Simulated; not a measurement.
GaSe as a GaSe-type monolayer at its r2SCAN geometry, run at 3 levels of theory. These are computed values for a non-magnetic cell that may be hypothetical; none is a measurement.

The HSE06 input:
```yaml
crystal:
  lattice:
    - [3.7691484021, 0.0, 0.0]
    - [-1.8845742011, 3.2641782669, 0.0]
    - [0.0, 0.0, 32.6337119992]
  atoms:
    - { symbol: Ga, position: [0.3333333333, 0.6666666667, 0.374434165] }
    - { symbol: Ga, position: [0.3333333333, 0.6666666667, 0.2997153158] }
    - { symbol: Se, position: [0.6666666667, 0.3333333333, 0.4097998889] }
    - { symbol: Se, position: [0.6666666667, 0.3333333333, 0.2643495919] }
  periodic: [true, true, false]
kpoints:
  mp_grid: { grid: [6, 6, 1] }
  band_path:
    path:
      - [0.0, 0.0, 0.0]
      - [0.5, 0.0, 0.0]
      - [0.3333333333, 0.3333333333, 0.0]
      - [0.0833333333, 0.0833333333, 0.0]
    npoints: 1
hamiltonian:
  xc: hse06
scf:
  occupations: { method: fixed }
  n_extra_bands: 5
output:
  forces: true
  stress: true
  eigenvalues: true
```

Main results, then, where recorded, the levels near the gap in eV from the Fermi energy (columns number the bands from 0), one row a point of the path (Γ, M, K, K–Γ (0.75)):
```
Crystal: 4 atoms, lattice volume = 401.498 Å³
Symmetry: 12 space group operations
Space group: P-6m2 (ITA 187)
```
```
Basis set: ecut = 420 eV, 7861 PW (Γ)
k-points: 7 of 36 (time reversal used)
Exchange kernel: α = 0.2500, screened, ω = 0.2079 Å⁻¹, Wigner–Seitz truncation, v(0) = 1046.5817 eV·Å³, q-mesh 6×6×1
hybrid outer 1: dexx = +2.134e-2 eV, tail = 1.55e-4 eV
hybrid outer 2: dexx = +2.249e-6 eV, tail = 7.46e-8 eV, Δε = 4.49e-3 eV, ΔF = 4.40e-3 eV/Å
hybrid outer 3: dexx = +1.251e-9 eV, tail = 2.57e-9 eV, Δε = 6.33e-5 eV, ΔF = 3.16e-4 eV/Å
hybrid SCF converged: 3 outer / 16 inner (+4 warm-up)
Free energy (F): -18510.651801 eV
Fermi energy:    -6.334831 eV
--- Forces (eV/Å), atoms counted from 1 ---
  atom   1  Ga      0.00000      0.00000      0.10299
  atom   2  Ga      0.00000      0.00000    -0.10299
  atom   3  Se      0.00000      0.00000      0.01915
  atom   4  Se      0.00000      0.00000    -0.01915
--- 2D stress c σ (N/m, compression-positive) ---
        0.246011       0.000000       0.000000
        0.000000       0.246011       0.000000
        0.000000       0.000000       0.000000
  P = ½ c Tr σ = 0.2460 N/m
```
```tsv
band_24	band_25	band_26	band_27	band_28	band_29	band_30	band_31
-0.716	-0.716	-0.573	-0.573	-0.071	2.908	3.846	5.675
-3.352	-2.167	-1.914	-1.895	-1.402	3.037	3.162	5.236
-4.270	-3.851	-2.388	-1.670	-1.608	3.274	4.418	5.616
-2.053	-1.796	-1.131	-0.935	0.020	3.983	4.727	4.952
```

With HSE06 the valence top lies at K–Γ (0.75 of the way from K) and the conduction bottom at Γ, 2.89 eV higher; the smallest vertical gap, at Γ, is 2.98 eV.

HSE06+SOC. Against the first input these blocks differ (the band path and keys that only write files left aside):
```yaml
scf:
  occupations: { method: fixed }
  n_extra_bands: 10
magnetization:
  noncollinear: true
  spin_orbit: true
output:
  eigenvalues: true
```

```
Basis set: ecut = 420 eV, 7861 PW (Γ)
k-points: 7 of 36 (time reversal used)
Exchange kernel: α = 0.2500, screened, ω = 0.2079 Å⁻¹, Wigner–Seitz truncation, v(0) = 1046.5817 eV·Å³, q-mesh 6×6×1
hybrid outer 1: dexx = +2.122e-2 eV, tail = 1.82e-4 eV
hybrid outer 2: dexx = +2.914e-6 eV, tail = 1.98e-7 eV, Δε = 4.37e-3 eV
hybrid SCF converged: 2 outer / 11 inner (+6 warm-up)
Free energy (F): -18507.825190 eV
Fermi energy:    -6.316779 eV
```
```tsv
band_48	band_49	band_50	band_51	band_52	band_53	band_54	band_55	band_56	band_57	band_58	band_59	band_60	band_61	band_62	band_63
-0.884	-0.884	-0.800	-0.800	-0.581	-0.581	-0.433	-0.433	-0.037	-0.037	2.892	2.892	3.828	3.828	5.579	5.579
-3.374	-3.374	-2.235	-2.235	-1.928	-1.928	-1.891	-1.891	-1.396	-1.396	3.013	3.013	3.153	3.153	5.216	5.216
-4.353	-4.232	-3.954	-3.797	-2.418	-2.384	-1.787	-1.636	-1.614	-1.588	3.238	3.277	4.335	4.461	5.583	5.616
-2.125	-2.100	-1.821	-1.796	-1.159	-1.110	-0.976	-0.927	0.014	0.028	3.948	3.983	4.664	4.758	4.903	4.967
```

HSE06+SOC gives an indirect gap of 2.86 eV, from K–Γ (0.75 of the way from K) to Γ; the least direct gap is 2.93 eV at Γ.

Q: In the first input these blocks are replaced (the band path and keys that only write files left aside):
```yaml
hamiltonian:
  xc: pbe0
```
What comes out?

A:
```
Basis set: ecut = 420 eV, 7861 PW (Γ)
k-points: 7 of 36 (time reversal used)
Exchange kernel: α = 0.2500, full range, Wigner–Seitz truncation, v(0) = 20006.6872 eV·Å³, q-mesh 6×6×1
hybrid outer 1: dexx = +2.866e-2 eV, tail = 1.80e-4 eV
hybrid outer 2: dexx = +4.268e-6 eV, tail = 1.21e-7 eV, Δε = 4.90e-3 eV, ΔF = 2.78e-3 eV/Å
hybrid outer 3: dexx = +1.691e-9 eV, tail = 2.42e-9 eV, Δε = 7.98e-5 eV, ΔF = 3.44e-4 eV/Å
hybrid SCF converged: 3 outer / 17 inner (+4 warm-up)
Free energy (F): -18510.590262 eV
Fermi energy:    -6.690420 eV
--- Forces (eV/Å), atoms counted from 1 ---
  atom   1  Ga      0.00000      0.00000      0.10528
  atom   2  Ga      0.00000      0.00000    -0.10528
  atom   3  Se      0.00000      0.00000      0.00191
  atom   4  Se      0.00000      0.00000    -0.00191
--- 2D stress c σ (N/m, compression-positive) ---
        0.126823       0.000000       0.000000
        0.000000       0.126823       0.000000
        0.000000       0.000000       0.000000
  P = ½ c Tr σ = 0.1268 N/m
```
```tsv
band_24	band_25	band_26	band_27	band_28	band_29	band_30	band_31
-0.710	-0.710	-0.563	-0.563	-0.076	3.572	4.529	6.396
-3.402	-2.181	-1.936	-1.903	-1.423	3.728	3.852	5.947
-4.329	-3.900	-2.425	-1.687	-1.625	3.965	5.128	6.338
-2.074	-1.811	-1.128	-0.927	0.020	4.667	5.433	5.651
```
With PBE0 the valence top lies at K–Γ (0.75 of the way from K) and the conduction bottom at Γ, 3.55 eV higher; the smallest vertical gap, at Γ, is 3.65 eV. The mean stress, +0.1 N/m, is small, and the program warns that its thresholds are loose for a hybrid's stress.

Totals of different functionals, or with and without spin-orbit coupling, can't be compared.

Only the levels marked +SOC include spin-orbit coupling.

The meshes of the hybrids are coarse, so their gaps aren't converged to the digits shown.
